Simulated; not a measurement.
**Stability checks on a candidate for TlF**

The cell was relaxed from a distorted copy of a database structure.

All numbers below come from DFT PBE, scalar-relativistic, plane waves, PAW. Cutoff 420 eV, Γ-centred 6×6×4 mesh (4-atom cell), Gaussian smearing of 0.02 eV, no spin polarisation.

```
Tl F
1.0
     3.85016    0.00000    0.00000
     0.00000    3.85016    0.00000
     0.00000    0.00000    6.60540
Tl F
2 2
Direct
  0.50000 0.00000 0.23439
  0.00000 0.50000 0.76561
  0.50000 0.00000 0.85893
  0.00000 0.50000 0.14107
```

The zero of energy is the elements' standard structures at the same level (F₂ as a molecule); no fitted shifts are applied.

Problem. These tests were run: energy against the elements; phonons on a 2×2×1 q mesh. What do they show?

Solution.

```csv
test,result
energy against the elements,−1.726 eV/atom
phonons on a 2×2×1 q mesh,imaginary modes down to 39i cm⁻¹
```

It fails one test: phonons on a 2×2×1 q mesh. So it isn't even a local minimum.

No dispersion correction is applied, so the spacing and binding between layers, chains or molecules are poorly described. These runs have no spin–orbit coupling, which can matter for Tl. The run for the phonons used a 6×6×4 k mesh.

Wall-clock times, where recorded: PBE single point (8 atoms), 11 s; PBE cell relaxation (2 runs, 4 to 8 atoms), 39 s to 2 min each; PBE phonon run, 3.6 min. They ran on one thread of Intel Xeon at 2.7 GHz. The times give a sense of scale, and aren't a controlled comparison. The hosts were shared, so the times are rough. The program was a development build.
